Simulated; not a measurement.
# A defect in a wire: W wire along [111], 2 atoms a period, Zn in place of one W, part 2 of 3

What does the defect do to the conductance?

DFT PBE, plane waves, PAW; relaxation of a wire's period (the session's first sound run).

So far. Step 2 (Relaxation of atoms and period): The cell's length comes to 2.558 Å with spin left out.

## (3) The wire at its relaxed period

This step: DFT PBE, plane waves, PAW; channels and complex bands of a perfect wire.

At the relaxed period the Bloch states of the perfect wire are found at each energy: those that move forward count the open channels, and those that decay describe how a disturbance dies away inside the wire itself. An energy step of 0.05 eV is too coarse for the program's thermal average, and saves time.

File input.yaml:

```yaml
crystal:
  lattice:
    - [9.042, 0.0, 0.0]
    - [0.0, 8.094, 0.0]
    - [0.0, 0.0, 2.5579195835]
  atoms:
    - { symbol: W, position: [0.403003987, 0.422960769, 0.003620954] }
    - { symbol: W, position: [0.596943867, 0.577057402, 0.663045713] }
kpoints:
  mp_grid: { grid: [1, 1, 32] }
scf:
  occupations: { method: fermi_dirac, width: 0.05 }
hamiltonian:
  xc: pbe
output:
  transmission:
    e_range: [-1.5, 1.5]
    de: 0.05
    kmesh: [1, 1]
    reduced_basis: true
    leads: [[0, 0]]
basis:
  ecutwfc: "340 eV"
```

The run is started by

```sh
$ dft run input.yaml --threads 8 --pin off --max-ram 16384MiB --backend cpu --events-out ev --progress --plain --runs-dir out
```

Numbers of over 12 decimals in the logs are rounded to 6 here.

Log:

```text
Warning: basis.ecutwfc = 340 eV is below the records' recommended 420 eV, and the density's cutoff is lower with it unless basis.ecutrho_ratio is high enough to keep the records' density cutoff: compare with a run at a higher cutoff
[...]
Crystal: 2 atoms, lattice volume = 187.204 Å³
Basis set: ecut = 340 eV, 2665 PW (Γ)
Bands: 18, of which v1, the nominal top of the filled ones, is band 14 counted from 1 (13 counted from 0)
Symmetry: 2 space group operations
[...]
k-points: 17 of 32
[...]
SCF iter   1: F=—  HF=-20761.861756 eV  |F-HF|=—  |Δ(HF+E_count)|=         —  Δρ=5.80e-3  dr2=7.24e-2  ethr=1.77e-3  ⟨swp⟩=5.6  Hψ=1486  notcnv=0
[...]
SCF iter   8: F=-20761.852600 eV  HF=-20761.852600 eV  |F-HF|=9.35e-9  |Δ(HF+E_count)|=   8.96e-8  Δρ=1.98e-6  dr2=9.71e-9  ethr=3.57e-10  ⟨swp⟩=4.5  Hψ=910  notcnv=0
SCF 1 converged in 8 iterations: F = -20761.852600 eV  dr2 = 9.71e-9
[...]
transmission: 3 of 18 steps passed
transmission: 6 of 18 steps passed
[...]
transmission: 18 of 18 steps passed
SCF converged after 8 iterations
Free energy (F): -20761.852600 eV
[...]
Internal energy: -20761.817199 eV  (E = F + TS)
E sigma→0 (E₀):  -20761.834899 eV
Entropy (-TS):   -0.035401 eV (-17.701 meV/atom)
Fermi energy:    0.488883 eV
[...]
--- Band table (eV; the first three rows and the last of 17) ---
  k-point 0: bands = [... 10 lower, -2.2373, -1.6574, -1.3005, -0.3445, 0.9236, 0.9822, 1.6007, 2.4505]
  k-point 1: bands = [... 10 lower, -2.2277, -1.6355, -1.2974, -0.3400, 0.9081, 0.9564, 1.5746, 2.4081]
  k-point 2: bands = [... 10 lower, -2.1997, -1.5719, -1.2896, -0.3290, 0.8545, 0.8844, 1.4983, 2.2764]
  k-point 16: bands = [... 10 lower, -2.6511, -2.2360, 0.7820, 0.9451, 1.4990, 1.7522, 2.6519, 2.8056]
--- Transmission ---
  basis      : 523 plane waves across, 3 finite elements along
  points     : 1, standing for a mesh of 1 x 1
  energies   : 61 from -1.500000 to 1.500000 eV about the Fermi level, 0.050000 eV apart; the leads are filled to 0.000000 eV, and channels, transmission and decay are at 0.000000 eV
  crystal 0  : W2, at the sites [0, 0], period 2.5579 Å: whole cells are its period
    offset         : up to 0.0000 Å between an atom of the period and one for which it stands
    channels       : 6.000000e0 a spin
    conductance    : none, the energies end too early or step too widely for 300 K: set another output.transmission.e_range or a lower de, or, where they end at an eighth of basis.ecutwfc, a higher one
```

Run time: 8.7 s. Hardware: 8 threads of Arm Neoverse V2, shared host; peak memory 0.84 GiB.

This step gave:

```yaml
energy_at_zero_smearing: -20761.8349 eV
channels_at_the_energy_nearest_the_fermi_level_one_spin: 6
band_gap: 0 eV
```

The open channels of the lead, one spin by energy, zero at the Fermi level:

```tsv
energy (eV)	open channels of the lead, one spin
-1.50	3
-1.40	3
-1.30	3
-1.20	3
-1.10	3
-1.00	3
-0.90	3
-0.80	4
-0.65	4
-0.55	4
-0.45	4
-0.35	4
-0.25	4
-0.15	4
-0.05	6
0.00	6
0.05	6
0.15	6
0.25	8
0.35	7
0.45	6
0.55	4
0.65	4
0.80	4
0.90	4
1.00	4
1.10	3
1.20	4
1.30	5
1.40	3
1.50	3
```

The slowest values at each energy, most degenerate partners merged, listed up to 1.5 1/Å. Im kz of the slowest decaying states against energy, zero at the Fermi level:

```tsv
energy (eV)	decay 1 (Å⁻¹)	decay 2 (Å⁻¹)	decay 3 (Å⁻¹)	decay 4 (Å⁻¹)
-1.400	0.178	0.262	0.316	0.545
-1.200	0.18	0.259	0.312	0.465
-1.000	0.182	0.260	0.301	0.348
-0.800	0.100	0.282	0.285	0.853
-0.600	0.234	0.251	0.289	0.812
-0.400	0.205	0.240	0.286	0.768
-0.200	0.122	0.214	0.281	0.718
0.000	0.151	0.279	0.662	0.846
0.200	0.271	0.593	0.808	0.830
0.400	0.150	0.252	0.498	0.766
0.600	0.116	0.151	0.223	0.235
0.800	0.181	0.185	0.250	0.281
1.000	0.121	0.240	0.310	0.322
1.200	0.0567	0.141	0.283	0.326
1.400	0.113	0.261	0.315	0.331
```

At the computed energy nearest the Fermi level there are 6 channels a spin.

## (4) Relaxation of the scattering region

This step: DFT PBE, plane waves, PAW; relaxation of a junction in a wire, ends held.

System of this step: W wire along [111], 2 atoms a period, Zn in place of one W. The cell holds 18 atoms: 17 W and 1 Zn. Its edges and angles: a = 9.042 Å, b = 8.094 Å, c = 23.021 Å, α = 90.0°, β = 90.0°, γ = 90.0°. Regions: held atoms, 12 atoms (12 W); free atoms, 6 atoms (5 W and 1 Zn). Vacuum lies along a and b. The structure's axis is c.

6 atoms at the defect are free to relax, while 12 stay where the perfect wire has them, so that the ends still repeat as a lead. The cutoff is set under the files' recommended one to save time.

File input.yaml:

```yaml
crystal:
  lattice:
    - [9.042, 0.0, 0.0]
    - [0.0, 8.094, 0.0]
    - [0.0, 0.0, 23.0212762516]
  atoms:
    - { symbol: W, position: [0.403003987, 0.422960769, 0.000402328] }
    - { symbol: W, position: [0.596943867, 0.577057402, 0.073671746] }
    - { symbol: W, position: [0.403003987, 0.422960769, 0.111513439] }
    - { symbol: W, position: [0.596943867, 0.577057402, 0.184782857] }
    - { symbol: W, position: [0.403003987, 0.422960769, 0.22262455] }
    - { symbol: W, position: [0.596943867, 0.577057402, 0.295893968] }
    - { symbol: W, position: [0.403003987, 0.422960769, 0.333735662] }
    - { symbol: W, position: [0.596943867, 0.577057402, 0.407005079] }
    - { symbol: W, position: [0.403003987, 0.422960769, 0.444846773] }
    - { symbol: Zn, position: [0.596943867, 0.577057402, 0.51811619], spin: 0.3 }
    - { symbol: W, position: [0.403003987, 0.422960769, 0.555957884] }
    - { symbol: W, position: [0.596943867, 0.577057402, 0.629227301] }
    - { symbol: W, position: [0.403003987, 0.422960769, 0.667068995] }
    - { symbol: W, position: [0.596943867, 0.577057402, 0.740338413] }
    - { symbol: W, position: [0.403003987, 0.422960769, 0.778180106] }
    - { symbol: W, position: [0.596943867, 0.577057402, 0.851449524] }
    - { symbol: W, position: [0.403003987, 0.422960769, 0.889291217] }
    - { symbol: W, position: [0.596943867, 0.577057402, 0.962560635] }
magnetization:
  spin_polarized: true
kpoints:
  mp_grid: { grid: [1, 1, 1] }
scf:
  occupations: { method: fermi_dirac, width: 0.1 }
hamiltonian:
  xc: pbe
relax:
  constraints: [{ sites: [0, 1, 2, 3, 4, 5, 12, 13, 14, 15, 16, 17] }]
  f_tol: 0.07
  max_steps: 30
basis:
  ecutwfc: "340 eV"
```

Log:

```text
Warning: basis.ecutwfc = 340 eV is below the records' recommended 420 eV, and the density's cutoff is lower with it unless basis.ecutrho_ratio is high enough to keep the records' density cutoff: compare with a run at a higher cutoff
Engine: dft, aarch64-unknown-linux-gnu
Pseudopotentials: kind: paw
Pseudopotential: W, paw, valence charge 14, recommended cutoff 420 eV (normal), W.paw
Pseudopotential: Zn, paw, valence charge 12, recommended cutoff 420 eV (normal), Zn.paw
Functional definition: PBE
  parameter kappa = 0.804
  parameter beta = 0.066725
  exchange = pbe_x(kappa = kappa, mu = beta*pi^2/3)
  correlation = pbe_c(beta = beta)
Crystal: 18 atoms, lattice volume = 1684.834 Å³
Basis set: ecut = 340 eV, 24031 PW (Γ), exchange–correlation on 120×100×288 points (8 copies of the dense FFT grid, shifted against one another)
Bands: 151, of which v1, the nominal top of the filled ones, is band 125 counted from 1 (124 counted from 0)
Symmetry: 1 space group operations
Space group: P1 (ITA 1), of the structure as read, at distance tolerance 1.2e-4 Å
Magnetic group: BNS 1.1 (UNI 1), of the structure as read, at distance tolerance 1.2e-4 Å
k-points: 1
Non-local potential: W, projectors of the file, l = 0: 3, l = 1: 2, l = 2: 2, l = 3: 1
Non-local potential: Zn, projectors of the file, l = 0: 2, l = 1: 2, l = 2: 3, l = 3: 1
PAW form: soft (Blöchl's): semilocal exchange-correlation on the pseudo side does not see the compensation charge
PAW one-centre angular grid: W, 590 points (default); XC on 64 Gauss nodes
PAW one-centre angular grid: Zn, 590 points (default); XC on 64 Gauss nodes
Initial density: superposition of atomic densities (neutral atoms: chi_scale 0, normalization atom)
Starting moments: Σ|m| = 0.3 μB on 1 of 18 sites
Initial wavefunctions: pseudopotential atomic-orbital guess
Functional: x = pbe(κ = 0.804, μ = 0.219515), c = pbe(β = 0.066725)
SCF iter   1: F=—  HF=-179811.481913 eV  |F-HF|=—  |Δ(HF+E_count)|=         —  Δρ=1.98e-2 (↑1.98e-2 ↓1.87e-2)  dr2=7.57e1  dr2_m=1.54e-1  M=0.045 μB ∫|m|=0.062 μB  β_m=0.30  ethr=3.10e-3  ⟨swp⟩=8.0  Hψ=1203  notcnv=0
preconditioner: auto → LDOS  [metal: Δε(μ)=0.124 eV  Ē_g=3.944 eV  σ=0.100 eV  W_gap=0.30  n_scr=222 (ndim 8)  ℏωp=9.7 eV  f_vac=0.586  D(μ)=32.45/eV (n_scr^D=188)]
spin=Collinear: LDOS preconditioning applied to the charge; magnetization (m = ρ↑ − ρ↓) channel mixes plain (no charge-response kernel on spin).
SCF iter   2: F=—  HF=-179796.935631 eV  |F-HF|=—  |Δ(HF+E_count)|=    1.45e1  Δρ=1.04e-2 (↑1.04e-2 ↓9.66e-3)  dr2=1.69e1  dr2_m=8.11e-2  M=0.039 μB ∫|m|=0.051 μB  β_m=0.30  ethr=3.10e-3  ⟨swp⟩=3.0  Hψ=608  notcnv=0
[...]
relax step  30: F+E_penalty+E_count = -179795.64657490 eV  Δ(F+E_penalty+E_count) = -4.105e-3 eV  max|allowed force component| = 1.550e-1 eV/Å  Δτ_max = 0.2000 Å  (17 SCF iters, accepted)
Step failed. What follows is not a result of the run: it is the report of the last solve that finished, which converged after 17 SCF iterations.
Magnetization: -0.0505 μB (124.9748 up, 125.0252 down)
Absolute magnetization: 6.1102 μB (∫|ρ↑−ρ↓|, with the PAW one-centre terms)
Spin contamination: 1.2552 ħ² per cell (⟨S²⟩ above its minimum at these occupations)
Per-site moments (μB) at R_I (Å): [(-0.298570, 0.957649), (-0.317321, 0.957649), (0.282590, 0.957649), (0.214653, 0.957649), (-0.350620, 0.957649), (-0.039922, 0.934501), (0.015456, 0.934501), (-0.00583398, 0.970089), (0.00188442, 0.970089), (-0.00735458, 1.093402), (-0.00396172, 0.980062), (0.014764, 0.958064), (0.021492, 0.958064), (0.342713, 0.957649), (-0.229512, 0.957649), (-0.242292, 0.957649), (0.292900, 0.957649), (0.306521, 0.957649)]
Free energy (F): -179795.646575 eV
Harris-Foulkes:  -179795.646575 eV  (|F-HF|=8.24e-9)
Internal energy: -179794.693484 eV  (E = F + TS)
E sigma→0 (E₀):  -179795.170029 eV
Entropy (-TS):   -0.953091 eV (-52.950 meV/atom)
Fermi energy:    0.427825 eV
--- Per-component energies (eV) ---
  E_band       = -6593.583584
  E_kinetic    = 7703.006365
  E_local      = -61318.510685  (includes V_loc(G=0)·N_el)
  E_nonlocal   = 702.917993
  E_hartree    = 26430.680016
  E_xc         = -4601.807043
  E_vxc        = -4013.683933  (∫ρ·V_xc dr)
  E_paw        = -147401.496532  (= ΣΔE_a)
  E_vpaw       = -2528.669616  (= ΣTr[D̂ρ^β])
  E_aug_tail   = 0.000103  (compensation charges beyond the density's cutoff)
  E_ewald      = -1309.483701
  E_smearing   = -0.953091  (= −TS)
  E_closure    = -0.000000  (closes the sum)
  Σ components = -179795.646575   (vs F -179795.646575, Δ=0.00e0)
--- Forces (eV/Å), atoms counted from 1 ---
  atom   1  W     -0.24133530    -0.13654758     0.00052797
  atom   2  W      0.08826061    -0.01803826     0.26357903
  atom   3  W     -0.07877069    -0.05008810     0.13353076
  atom   4  W     -0.26295108    -0.13917835     0.12994191
  atom   5  W      0.83374586     0.74317474     1.03618280
  atom   6  W     -0.49656693    -0.56211546     0.66300623
  atom   7  W      0.13631809    -0.01424128     0.04053873
  atom   8  W     -0.15071972     0.06202991    -0.15016342
[...]
atom  15  W     -0.11040669    -0.03365730    -0.07766513
  atom  16  W      0.07217129     0.06372572     0.09447591
  atom  17  W      0.20684598    -0.01998429    -0.24394971
  atom  18  W      0.09359416     0.17303652    -0.13180557
  max |Σ_I F_I| component: 3.49e-5 eV/Å
--- Band table (eV) ---
  k-point 0 ↑: bands = [... 121 lower, 0.1805, 0.2108, 0.3651, 0.4250, 0.4508, 0.5301, 0.6058, 0.6847, ... 22 higher]
  k-point 0 ↓: bands = [... 121 lower, 0.1357, 0.2531, 0.3796, 0.4276, 0.4444, 0.5168, 0.6019, 0.6431, ... 22 higher]
End of that report.
Error: geometry relaxation did not converge after 30 steps: max|allowed force component| = 1.55e-1 eV/Å (threshold 7.0e-2). Raise `relax.max_steps` over both its present limit and 30, loosen `relax.f_tol`, or start from a geometry closer to equilibrium. Where this run's directory can be resumed (`checkpoint.write`), a resume goes on for up to `relax.max_steps` more
```

Run time: 3.4 min. Hardware: 8 threads; peak memory 1.7 GiB.

The run stopped without converging, so none of its numbers is a property of the system.

The program's message: “Error: geometry relaxation did not converge after 30 steps: max|allowed force component| = 1.55e-1 eV/Å (threshold 7.0e-2). Raise `relax.max_steps` over both its present limit and 30, loosen `relax.f_ …”

[end of part 2 of 3]

[Logs are printed without paths, hosts, clocks, repeated set-up lines and the standing remarks that a program may print on its own settings, such as how far it seeks lower states.]

[Hosts, paths, dates, database ids (printed as entryN), source tags and the programs' standing remarks are cut or masked in the printed files.]
